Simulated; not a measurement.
**Structure optimisation: sodium, A15**

Theory: DFT, BLYP, plane waves (420 eV) with PAW, scalar-relativistic. (PAW data from PBE, frozen cores regenerated.)

k-point mesh 4×4×4, Fermi-Dirac smearing 0.1 eV, no spin polarisation. Cell and atoms relax.

Starting structure:

```cif
data_structure
_symmetry_space_group_name_H-M 'P 1'
_symmetry_Int_Tables_number 1
_cell_length_a 6.7068
_cell_length_b 6.7068
_cell_length_c 6.7068
_cell_angle_alpha 90.000
_cell_angle_beta 90.000
_cell_angle_gamma 90.000
_cell_volume 301.68
loop_
_atom_site_label
_atom_site_type_symbol
_atom_site_fract_x
_atom_site_fract_y
_atom_site_fract_z
_atom_site_occupancy
Na1 Na 0.00000 0.00000 0.00000 1
Na2 Na 0.50000 0.50000 0.50000 1
Na3 Na 0.25000 0.00000 0.50000 1
Na4 Na 0.75000 0.00000 0.50000 1
Na5 Na 0.50000 0.25000 0.00000 1
Na6 Na 0.50000 0.75000 0.00000 1
Na7 Na 0.00000 0.50000 0.25000 1
Na8 Na 0.00000 0.50000 0.75000 1
```

Question: What cell does the relaxation end in?

Answer: Pm-3n with a = 6.707 Å; 37.71 Å³ per atom against 37.71 at the start (0.0 %).

Question: How much energy does the relaxation gain?

Answer: 0.0 meV per atom.

The BLYP relaxation behind this (8 atoms in its input) needed 3.2 s on 4 threads of Arm Neoverse V1, with a peak memory of 0.61 GiB. Command: `dft run input.yaml --threads 4 --pin off --max-ram 8192MiB --backend cpu --events-out ev --progress --plain --runs-dir out`. The host was shared, and the program was a development build.
